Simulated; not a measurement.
## Structure search for SiC4

Theory: DFT PBE, scalar-relativistic, plane waves, PAW. Settings: cutoff 420 eV, Γ-centred meshes spaced at most about 0.3 Å⁻¹, and about 0.25 Å⁻¹ or finer for metals (2π included), Gaussian smearing. No spin polarisation.

Energies over the elements count from the elements' standard structures at the same level, with no fitted energy shifts.

Temperature and zero-point effects are left out. The comparison covers the computed candidates alone. For metals, differences of a few meV/atom aren't resolved. No dispersion correction is applied, so the spacing and binding between layers, chains or molecules are poorly described (P6_3/mmc, P-3m1 at 14.1 Å³/atom, C2/m, I4/mmm at 12.9 Å³/atom, P-6m2 and others), and this can change margins and order among such cells. Kohn–Sham gaps at this level usually fall short of measured ones. The reference form of C is held partly by dispersion forces, which this level lacks.

Invented guesses were relaxed alike, and ends that match in structure were merged. ΔE counts from the first row. Coordination counts C atoms around Si (those within 1.25 times the shortest such distance or 1.15 times the sum of covalent radii; a plus sign parts nearer from farther groups; the shortest distance is added where it is long for a bond). The ends were matched against large subsets of the Crystallography Open Database and the Materials Project, so a missing match doesn't prove that a structure is unreported.

```csv
#,reached from,type and space group,atoms,Å³/atom,coordination,ΔE (meV/atom),gap on mesh (eV),in databases
1,Si and C ordered on hcp sites,P6_3/mmc (No. 194),10,14.1,Si 26 from 4.5 Å,0,0.00,no match
2,Si and C ordered on hcp sites,P-3m1 (No. 164),10,14.1,Si 26 from 4.5 Å,0,0.00,no match
3,"a relaxed cell, shaken at random and relaxed again",P-1 (No. 2),10,11.4,Si 4+1,394,0.35,no match
4,"a relaxed cell, shaken at random and relaxed again",P-3m1 (No. 164),5,7.4,Si 6,552,0.00,no match
5,"4-, 5-connected net, elements by coordination",C2/m (No. 12),5,13.2,Si 4+2,783,0.00,no match
6,"Si and C ordered on fcc sites, changed on relaxing",I4/mmm (No. 139),5,12.9,Si 4,964,0.00,no match
7,Si and C ordered on hcp sites,P-6m2 (No. 187),10,12.1,Si 3,1003,0.00,no match
8,ordered vacancies on the cation sites of fluorite,R-3m (No. 166),5,11.8,Si 6,1474,0.00,no match
9,Si and C ordered on fcc sites,I4/mmm (No. 139),5,7.3,Si 8,1588,0.00,no match
10,MnGa4 type (Im-3m),Im-3m (No. 229),5,8.4,Si 8,2539,0.00,no match
```

The first two are tied within the noise. The first: Space group P6_3/mmc (No. 194), hexagonal, a = 2.470 Å, c = 26.716 Å. Around Si lie 6 Si at 2.47 Å; C on its first site has 3 C at 1.43 Å; C on its second site is surrounded by 3 C at 1.43 Å. Its energy over the elements is +0.19 eV/atom. The separate elements lie lower, so it is unstable against them. An observed structure of this formula, if there is one, may be missing.

```
CELL_PARAMETERS angstrom
2.46991 0.00000 0.00000
-1.23495 2.13900 0.00000
0.00000 0.00000 26.71631
ATOMIC_POSITIONS crystal
Si 0.33333 0.66667 0.75000
Si 0.66667 0.33333 0.25000
C 0.33333 0.66667 0.91763
C 0.33333 0.66667 0.08237
C 0.33333 0.66667 0.41763
C 0.33333 0.66667 0.58237
C 0.66667 0.33333 0.58237
C 0.66667 0.33333 0.91763
C 0.66667 0.33333 0.08237
C 0.66667 0.33333 0.41763
```

The second: Space group P-3m1 (No. 164), trigonal, a = 2.470 Å, c = 26.655 Å. Si is surrounded by 6 Si at 2.47 Å; C on its first site is surrounded by 3 C at 1.43 Å; C on its second site is surrounded by 3 C at 1.43 Å; around C on its third site lie 3 C at 1.43 Å; 1 more site not described. Counting C atoms around Si, the first and the second both have Si 26 from 4.5 Å. The first and the second both hold Si–Si nets and C–C nets. Shaken at random and relaxed again, row 5 falls into row 3, 0.39 eV/atom lower, so it is a saddle point or a shallow minimum. Shaken at random and relaxed again, row 9 falls into row 4, 1.04 eV/atom lower, so it is a saddle point or a shallow minimum. Cells without such a test can be saddle points.

```yaml
crystal:
  lattice:
    - [2.46992, 0.00000, 0.00000]
    - [-1.23496, 2.13901, 0.00000]
    - [0.00000, 0.00000, 26.65492]
  atoms:
    - { symbol: Si, position: [0.66667, 0.33333, 0.16749] }
    - { symbol: Si, position: [0.33333, 0.66667, 0.83251] }
    - { symbol: C, position: [0.66667, 0.33333, 0.00000] }
    - { symbol: C, position: [0.66667, 0.33333, 0.33523] }
    - { symbol: C, position: [0.66667, 0.33333, 0.50000] }
    - { symbol: C, position: [0.66667, 0.33333, 0.66476] }
    - { symbol: C, position: [0.33333, 0.66667, 0.00000] }
    - { symbol: C, position: [0.33333, 0.66667, 0.33524] }
    - { symbol: C, position: [0.33333, 0.66667, 0.50000] }
    - { symbol: C, position: [0.33333, 0.66667, 0.66477] }
```
